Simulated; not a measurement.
# Strain and the gap of KNaCl₂ (ordering on rocksalt)

KNaCl₂ as one 4-atom ordering (P4/mmm) on the rocksalt lattice, relaxed with r2SCAN. Space group P4/mmm (No. 123), tetragonal; conventional cell a = 4.254 Å, c = 6.012 Å, 27.20 Å³ an atom. Na has 6 Cl at 3.01 Å; Cl has 2 Na at 3.01 Å and 4 K at 3.01 Å; K has 6 Cl at 3.01 Å; Cl has 2 K at 3.01 Å and 4 Na at 3.01 Å.

The axes x, y and z are those of this cell:
```yaml
crystal:
  lattice:
    - [4.25429, 0.00000, 0.00000]
    - [0.00000, 4.25429, 0.00000]
    - [0.00000, 0.00000, 6.01241]
  atoms:
    - { symbol: Na, position: [0.00000, 0.00000, 0.00000] }
    - { symbol: Cl, position: [0.00000, 0.00000, 0.50000] }
    - { symbol: K, position: [0.50000, 0.50000, 0.50000] }
    - { symbol: Cl, position: [0.50000, 0.50000, 0.00000] }
```

Unstrained: With PBE the gap is 4.768 eV and direct, at Γ. r2SCAN gives a direct gap of 5.490 eV at Γ. With HSE06 the gap is 6.112 eV and direct, at Γ. Meshes: PBE 6×6×4, r2SCAN 6×6×4, HSE06 4×4×4. Strains are changes of length per length. After each strain the atoms were relaxed again with r2SCAN within the symmetry that the strain leaves, so tilts or polar shifts that break it weren't tested; points keep the names that they have in the unstrained zone. The calculation is spin-unpolarised, and the structure need not be a phase that has been made.

Changes of the least gap in eV (an overlap counts as a negative gap):

| strain | volume change (%) | space group | PBE | r2SCAN | HSE06 | energy rise, r2SCAN (meV/atom) |
| --- | --- | --- | --- | --- | --- | --- |
| uniaxial +1.12 % along z | +1.1 | P4/mmm | -0.039 | -0.041 | -0.042 | 0.5 |
| epitaxial -2.91 % in the xy plane, free normal strain +0.93 % | -4.9 | P4/mmm | +0.114 | +0.118 | +0.129 | 9.4 |

Uniaxial +1.12 % along z, other directions held. HSE06: the gap goes from 6.112 to 6.070 eV (-0.042 eV). Stress change with r2SCAN, compression positive: xx -0.08, yy -0.08, zz -0.53 GPa.

Epitaxial -2.91 % in the xy plane, free normal strain +0.93 %. HSE06: the gap goes from 6.112 to 6.241 eV (+0.129 eV). Stress change with r2SCAN, compression positive: xx +2.03, yy +2.03, zz -0.03 GPa.

The meshes of the hybrids are coarse, so their gaps aren't converged to the digits shown.

Wall time of the runs with 4 atoms in the input: PBE single point (2 runs), 1.5 to 1.8 s each on 4 threads; r2SCAN single point (3 runs), 3.3 to 7 s each on 2 to 4 threads; PBE band structure, 6.8 s on 2 threads; PBE relaxation, 13 s on 2 threads; r2SCAN relaxation, 24 s on 2 threads; HSE06 single point (3 runs), 32 s to 1.8 min each on 2 to 4 threads. They ran on Intel Xeon Platinum 8488C (Sapphire Rapids), where recorded. Launch command of the longest: `dft run input.yaml --threads 2 --pin off --max-ram 2211MiB --backend cpu --events-out ev --progress --plain --runs-dir out`. This isn't a like-for-like benchmark. Some hosts were shared with other jobs. The program was a development build.
